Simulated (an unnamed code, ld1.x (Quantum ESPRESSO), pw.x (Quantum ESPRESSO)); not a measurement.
# What a changed setting does to a pw.x run (bcc Au)

Potential: ultrasoft, ld1.x (Quantum ESPRESSO) 7.5, PBE; core [Xe] 4f14, reference 5d10 6s1 6p0; waves: 6s (bound): rcut 1.50, rcutus 2.05 bohr; 6s channel at 2.85 Ry: rcut 1.50, rcutus 2.05 bohr; 6p (bound, empty): rcut 3.40, rcutus 4.00 bohr; 6p channel at 2.4 Ry: rcut 3.40, rcutus 4.00 bohr; 5d (bound): rcut 1.90, rcutus 2.52 bohr; 5d channel at -0.1 Ry: rcut 1.90, rcutus 2.52 bohr; local part: all-electron potential smoothed inside 2.15 bohr (lloc = -1); core correction: a·sin(br)/r model core inside 1.65 bohr; augmentation: PSQ, inside the norm-conserving radii.

The reference run (k-mesh 14³, cutoffs 40/320 Ry, Fermi–Dirac 0.01 Ry, mixing_beta 0.4, conv_thr 1e-9, no spin) gives 0.89 GPa at 18.006 Å³/atom, where all-electron LAPW gives 0.07 GPa. This run, with its own iteration cap, changes nbnd to 18.

```
&control
  calculation='scf', prefix='x', pseudo_dir='./', outdir='./tmp', tstress=.true., disk_io='none'
/
&system
  ibrav=0, nat=1, ntyp=1, ecutwfc=40, ecutrho=320, nbnd=18,
  occupations='smearing', smearing='fd', degauss=0.01
/
&electrons
  conv_thr=1e-09, mixing_beta=0.4, electron_maxstep=50
/
ATOMIC_SPECIES
Au 1.0 Au.UPF
CELL_PARAMETERS angstrom
  -1.65114704 1.65114704 1.65114704
  1.65114704 -1.65114704 1.65114704
  1.65114704 1.65114704 -1.65114704
ATOMIC_POSITIONS crystal
Au 0.0000 0.0000 0.0000
K_POINTS automatic
14 14 14 0 0 0
```

```bash
pw.x < Au.scf.in > Au.scf.out
```

Task: How does the run end?

Result: It converges in 8 iterations; the free energy moves by +0.0 meV/atom and the pressure by +0.01 GPa. The result is that of the reference run.

```
Message from routine setup:
     using ibrav=0 with symmetry is DISCOURAGED, use correct ibrav instead
     lattice parameter (alat)  =       5.4044  a.u.
     unit-cell volume          =     121.5105 (a.u.)^3
     number of electrons       =        11.00
     number of Kohn-Sham states=           18
     kinetic-energy cutoff     =      40.0000  Ry
     charge density cutoff     =     320.0000  Ry
     scf convergence threshold =      1.0E-09
     Exchange-correlation= PBE
     number of k points=   104  Fermi-Dirac smearing, width (Ry)=  0.0100
     iteration #  1     ecut=    40.00 Ry     beta= 0.40
     total energy              =     -71.23581838 Ry
     estimated scf accuracy    <       0.06208727 Ry
     iteration #  2     ecut=    40.00 Ry     beta= 0.40
     total energy              =     -71.24648579 Ry
     estimated scf accuracy    <       0.00095103 Ry
     iteration #  3     ecut=    40.00 Ry     beta= 0.40
     total energy              =     -71.24662475 Ry
     estimated scf accuracy    <       0.00036160 Ry
     iteration #  4     ecut=    40.00 Ry     beta= 0.40
     total energy              =     -71.24663272 Ry
     estimated scf accuracy    <       0.00002252 Ry
     iteration #  5     ecut=    40.00 Ry     beta= 0.40
     total energy              =     -71.24663547 Ry
     estimated scf accuracy    <       0.00000019 Ry
     iteration #  6     ecut=    40.00 Ry     beta= 0.40
     total energy              =     -71.24663555 Ry
     estimated scf accuracy    <       0.00000008 Ry
     iteration #  7     ecut=    40.00 Ry     beta= 0.40
     total energy              =     -71.24663556 Ry
     estimated scf accuracy    <          4.6E-09 Ry
     iteration #  8     ecut=    40.00 Ry     beta= 0.40
     the Fermi energy is    14.7338 ev
!    total energy              =     -71.24663556 Ry
     estimated scf accuracy    <          6.6E-11 Ry
     smearing contrib. (-TS)   =      -0.00148833 Ry
     The total energy is F=E-TS. E is the sum of the following terms:
     one-electron contribution =       7.15807912 Ry
     hartree contribution      =       8.21959928 Ry
     xc contribution           =     -16.05923482 Ry
     ewald contribution        =     -70.56359081 Ry
     convergence has been achieved in   8 iterations
          total   stress  (Ry/bohr**3)                   (kbar)     P=        8.94
     Message from routine punch:
     Nothing written, as per user request (disk_io='none')
```

The run took about 17 s on one core of a shared host (Neoverse-V1, 32 threads, 247 GiB, load 12).
